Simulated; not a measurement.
An input:

```yaml
crystal:
  lattice:
    - [2.3354746873, -3.9090875273, 0.0]
    - [2.3354746873, 3.9090875273, 0.0]
    - [0.0, 0.0, 4.5855970159]
  atoms:
    - { symbol: Ga, position: [0.8439416658, 0.1560583342, 0.0826813058] }
    - { symbol: Ga, position: [0.6560583342, 0.3439416658, 0.5826813058] }
    - { symbol: Ga, position: [0.1560583342, 0.8439416658, 0.9173186942] }
    - { symbol: Ga, position: [0.3439416658, 0.6560583342, 0.4173186942] }
hamiltonian:
  xc: revpbe
  pseudopotentials:
    kind: paw
    paw:
      Ga: "pseudopotentials/Ga.paw"
basis:
  ecutwfc: 420
  fft_grid_basis: typed
kpoints:
  mp_grid: { grid: [4, 4, 4], shift: [0, 0, 0] }
magnetization:
  spin_polarized: false
scf:
  occupations: { method: fermi_dirac, width: 0.1 }
```

Output

```
Engine: dft, x86_64-unknown-linux-gnu
Pseudopotentials: kind: paw
Pseudopotential: Ga, paw, valence charge 13, recommended cutoff 420 eV (normal) 
Functional definition: revPBE
  parameter kappa = 1.245
  parameter beta = 0.06672455060314922
  exchange = pbe_x(kappa = kappa, mu = beta*pi^2/3)
  correlation = pbe_c(beta = beta)
Crystal: 4 atoms, lattice volume = 83.729 Å³
Basis set: ecut = 420 eV, 1645 PW (Γ)
Bands: 30, of which v1, the nominal top of the filled ones, is band 26 counted from 1 (25 counted from 0)
Symmetry: 8 space group operations
Space group: Cmce (ITA 64), of the structure as read, at distance tolerance 4.4e-5 Å
k-points: 21 of 64
Non-local potential: Ga, projectors of the file, l = 0: 2, l = 1: 2, l = 2: 3, l = 3: 1
PAW form: soft (Blöchl's): semilocal exchange-correlation on the pseudo side does not see the compensation charge
PAW frozen core: Ga, regenerated for the run's functional, and the local potential with it (the file was generated under x = pbe(κ = 0.804, μ = 0.2195149727645171), c = pbe(β = 0.06672455060314922))
PAW one-centre angular grid: Ga, 590 points (default); XC on 64 Gauss nodes
Initial density: superposition of atomic densities (neutral atoms: chi_scale 0, normalization atom), corrected by the library's trained network
Initial wavefunctions: pseudopotential atomic-orbital guess
Functional: x = revpbe(κ = 1.245, μ = 0.2195149727645171), c = pbe(β = 0.06672455060314922)
SCF iter   1: F=—  HF=-15148.109174 eV  |F-HF|=—  |Δ(HF+E_count)|=         —  Δρ=2.69e-3  dr2=2.86e-3  ethr=1.77e-3  ⟨swp⟩=5.5  Hψ=2285  notcnv=0
SCF iter   2: F=—  HF=-15148.109968 eV  |F-HF|=—  |Δ(HF+E_count)|=   7.93e-4  Δρ=2.61e-3  dr2=3.28e-3  ethr=5.49e-6  ⟨swp⟩=2.0  Hψ=1350  notcnv=0
SCF iter   3: F=—  HF=-15148.106470 eV  |F-HF|=—  |Δ(HF+E_count)|=   3.50e-3  Δρ=5.28e-4  dr2=2.53e-4  ethr=5.49e-6  ⟨swp⟩=2.0  Hψ=1179  notcnv=0
SCF iter   4: F=—  HF=-15148.106511 eV  |F-HF|=—  |Δ(HF+E_count)|=   4.12e-5  Δρ=1.49e-4  dr2=1.79e-5  ethr=4.86e-7  ⟨swp⟩=3.0  Hψ=1212  notcnv=0
SCF iter   5: F=—  HF=-15148.106516 eV  |F-HF|=—  |Δ(HF+E_count)|=   4.79e-6  Δρ=5.06e-5  dr2=4.00e-6  ethr=3.44e-8  ⟨swp⟩=2.0  Hψ=1178  notcnv=0
SCF iter   6: F=—  HF=-15148.106516 eV  |F-HF|=—  |Δ(HF+E_count)|=   5.26e-7  Δρ=2.73e-5  dr2=6.63e-7  ethr=7.69e-9  ⟨swp⟩=2.0  Hψ=1181  notcnv=0
SCF iter   7: F=-15148.106516 eV  HF=-15148.106516 eV  |F-HF|=2.39e-8  |Δ(HF+E_count)|=   9.80e-8  Δρ=6.30e-6  dr2=5.30e-8  ethr=1.92e-10  ⟨swp⟩=1.1  Hψ=1892  notcnv=0
SCF 1 converged in 7 iterations: F = -15148.106516 eV  dr2 = 5.30e-8
SCF converged after 7 iterations
Free energy (F): -15148.106516 eV
Harris-Foulkes:  -15148.106516 eV  (|F-HF|=2.39e-8)
Internal energy: -15148.076636 eV  (E = F + TS)
E sigma→0 (E₀):  -15148.091576 eV
Entropy (-TS):   -0.029880 eV (-7.470 meV/atom)
Fermi energy:    8.287775 eV
--- Per-component energies (eV) ---
  E_band       = -213.024777
  E_kinetic    = 457.890631
  E_local      = -7772.539275  (includes V_loc(G=0)·N_el)
  E_nonlocal   = 1690.099413
  E_hartree    = 3633.586099
  E_xc         = -276.070373
  E_vxc        = -230.248073  (∫ρ·V_xc dr)
  E_paw        = -7961.372315  (= ΣΔE_a)
  E_vpaw       = -1625.397248  (= ΣTr[D̂ρ^β])
  E_aug_tail   = -0.000444  (compensation charges beyond the density's cutoff)
  E_ewald      = -4919.312898
  E_core_change = -0.357476  (= ΣΔE_core)
  E_smearing   = -0.029880  (= −TS)
  E_closure    = -0.000000  (closes the sum)
  Σ components = -15148.106516   (vs F -15148.106516, Δ=0.00e0)
```

The run behind this (4 atoms in its input) took 0.44 s of wall time on 4 threads (processor not recorded). The program was a development build.
